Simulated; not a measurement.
Computed with an electronic-structure code, DFT PBE, scalar-relativistic, plane waves, PAW. Settings: cutoff 420 eV, Γ-centred meshes spaced at most about 0.3 Å⁻¹, and about 0.25 Å⁻¹ or finer for metals (2π included), Gaussian smearing. No spin polarisation.

Each guess is relaxed in cell and atoms at zero pressure, on a coarse mesh first where it starts far from rest and then on a converged one. The steps can't lower the symmetry of the start, but it can rise. Energies are static (0 K, no zero-point motion).

Two unrelaxed guesses for Al3Ag5:

A.

```yaml
crystal:
  lattice:
    - [5.81702, 0.00000, 0.00000]
    - [-2.90851, 5.03769, 0.00000]
    - [0.00000, 0.00000, 6.02082]
  atoms:
    - { symbol: Al, position: [0.50000, 0.00000, 0.00000] }
    - { symbol: Al, position: [0.00000, 0.50000, 0.00000] }
    - { symbol: Al, position: [0.50000, 0.50000, 0.00000] }
    - { symbol: Ag, position: [0.33333, 0.66667, 0.21078] }
    - { symbol: Ag, position: [0.66667, 0.33333, 0.21078] }
    - { symbol: Ag, position: [0.66667, 0.33333, 0.78922] }
    - { symbol: Ag, position: [0.33333, 0.66667, 0.78922] }
    - { symbol: Ag, position: [0.00000, 0.00000, 0.00000] }
```

B.

```yaml
crystal:
  lattice:
    - [4.68824, 0.00000, 0.00000]
    - [0.00000, 4.68824, 0.00000]
    - [0.00000, 0.00000, 4.68824]
  atoms:
    - { symbol: Al, position: [0.00000, 0.50000, 0.50000] }
    - { symbol: Al, position: [0.50000, 0.00000, 0.50000] }
    - { symbol: Al, position: [0.50000, 0.50000, 0.00000] }
    - { symbol: Ag, position: [0.50000, 0.00000, 0.00000] }
    - { symbol: Ag, position: [0.00000, 0.50000, 0.00000] }
    - { symbol: Ag, position: [0.00000, 0.00000, 0.50000] }
    - { symbol: Ag, position: [0.50000, 0.50000, 0.50000] }
    - { symbol: Ag, position: [0.00000, 0.00000, 0.00000] }
```

**Question.** Do they relax into the same structure? If not, which is lower?

**Answer.** No. A ends lower, by 65 meV/atom. A: P6/mmm at 22.1 Å³/atom → P6/mmm at 22.4 Å³/atom; B: Pm-3m at 12.9 Å³/atom → Pm-3m at 20.1 Å³/atom. Counting all near atoms (those within 1.25 times the shortest distance at each site; a plus sign parts nearer from farther groups; a slash parts the counts of unlike sites), the end of A has Al 10, Ag 6/4+3 and the end of B has Al 6, Ag 6. End of A. Conventional cell: a = 5.345 Å, c = 7.244 Å. Al is surrounded by 6 Ag at 2.67–2.74 Å and 4 Al at 2.67 Å; Ag on a site of symmetry 3m has 1 Ag at 2.72 Å, 3 Al at 2.74 Å and 3 Ag at 3.09 Å; Ag on a site of symmetry 6/mmm is surrounded by 6 Al at 2.67 Å. End of B. Conventional cell: a = 5.437 Å. Al is surrounded by 6 Ag at 2.72 Å; around Ag on a site of symmetry 4/mmm lie 2 Ag at 2.72 Å and 4 Al at 2.72 Å; around Ag on a site of symmetry m-3m lie 6 Al at 2.72 Å; 1 more site not described.

Ends held by symmetry can be saddle points. Even the lowest of the cells shown lies +0.22 eV/atom against the elements. Some types were kept out of the candidates beforehand, so the set may lack a known form.
